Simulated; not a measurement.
Level of theory: DFT PBE, scalar-relativistic, plane waves, PAW. All cells share a 420 eV cutoff and Γ-centred k meshes spaced about 0.3 Å⁻¹ or finer (0.25 for metals, 2π included). No spin polarisation.

This relaxed Ta3F2 cell comes from a structure search over trial cells.

```yaml
crystal:
  lattice:
    - [2.89120, 0.00000, 0.00000]
    - [1.09216, 2.67721, 0.00000]
    - [1.00066, 0.49710, 10.67647]
  atoms:
    - { symbol: Ta, position: [0.44471, 0.46402, 0.21585] }
    - { symbol: Ta, position: [0.55529, 0.53598, 0.78415] }
    - { symbol: Ta, position: [0.00000, 0.00000, 0.00000] }
    - { symbol: F, position: [0.75164, 0.78333, 0.34988] }
    - { symbol: F, position: [0.24836, 0.21667, 0.65012] }
```

Q: Is this structure dynamically stable?

A: As far as tested, yes. The phonons at Γ show no imaginary mode. (Phonon run: 12×12×4 k mesh, Gaussian smearing of 0.10 eV.) After random moves of the atoms it relaxes back. Other q points weren't tested. The optical modes at Γ run from 54 to 446 cm⁻¹. Ta on a site of symmetry 1 has 3 F at 2.19–2.28 Å, 6 Ta at 2.81–2.89 Å and 4 Ta at 3.23–3.34 Å; Ta on a site of symmetry -1 has 8 Ta at 2.81–2.89 Å and 6 Ta at 3.23–3.34 Å; F is surrounded by 3 Ta at 2.19–2.28 Å.

Spin–orbit coupling, which can matter for Ta, is left out. An odd number of electrons in the primitive cell allows no gap without spin; a larger cell or a magnetic state could open one. Phonons of metals hang on the k mesh and the smearing.

Wall times, where recorded: PBE cell relaxation (5 atoms), 35 s on 4 threads; PBE phonon run, 2.4 min on 3 threads. They ran on Intel Xeon 6975P-C (Granite Rapids). Launch command of the longer: `dft run input.yaml --threads 3 --pin off --max-ram 7680MiB --backend cpu --events-out ev --progress --plain --runs-dir out`. The times give a sense of scale, and aren't a controlled comparison. The hosts were shared with other jobs. The program was a development build.
